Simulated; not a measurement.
Level of theory: DFT PBE, scalar-relativistic, plane waves, PAW. Settings: cutoff 420 eV, Γ-centred meshes spaced at most about 0.3 Å⁻¹, and about 0.25 Å⁻¹ or finer for metals (2π included), Gaussian smearing. No spin polarisation.

Temperature and zero-point effects are left out.

Compare these two cells of Ga3As4Se, each relaxed at this level.

A. Space group R3m (No. 160), trigonal, a = 7.895 Å, c = 11.432 Å. Around Ga lie 1 Se at 2.48 Å and 3 As at 2.55–2.59 Å; around As on a site of symmetry m lie 1 As at 2.50 Å and 3 Ga at 2.55–2.59 Å; around As on a site of symmetry 3m lie 3 As at 2.50 Å; Se is surrounded by 3 Ga at 2.48 Å.

B. Space group P3m1 (No. 156), trigonal, a = 4.030 Å, c = 14.566 Å. Ga on its first site is surrounded by 1 As at 2.47 Å and 3 Se at 2.54 Å; Ga on its second site has 4 As at 2.48–2.49 Å; Ga on its third site has 4 As at 2.48–2.52 Å; As on its first site has 4 Ga at 2.47–2.48 Å; Se is surrounded by 3 Ga at 2.54 Å; 3 more sites not described.

Problem. Which is lower in energy, and by how much?

Solution. B is lower, by 57 meV/atom. A has space group R3m (No. 160), 25.7 Å³/atom and no gap on its mesh; B has space group P3m1 (No. 156), 25.6 Å³/atom and no gap. A holds As–As units of three or more atoms (shortest 2.50 Å); B holds As–As nets (shortest 2.55 Å). Both come from invented guesses.

No dispersion correction is applied, so the spacing and binding between layers, chains or molecules are poorly described (P3m1), and this can change margins and order among such cells. In R3m, P3m1 an odd number of electrons in the primitive cell allows no gap without spin; a larger cell or a magnetic state could open one. Cells relaxed within their symmetry can be saddle points.
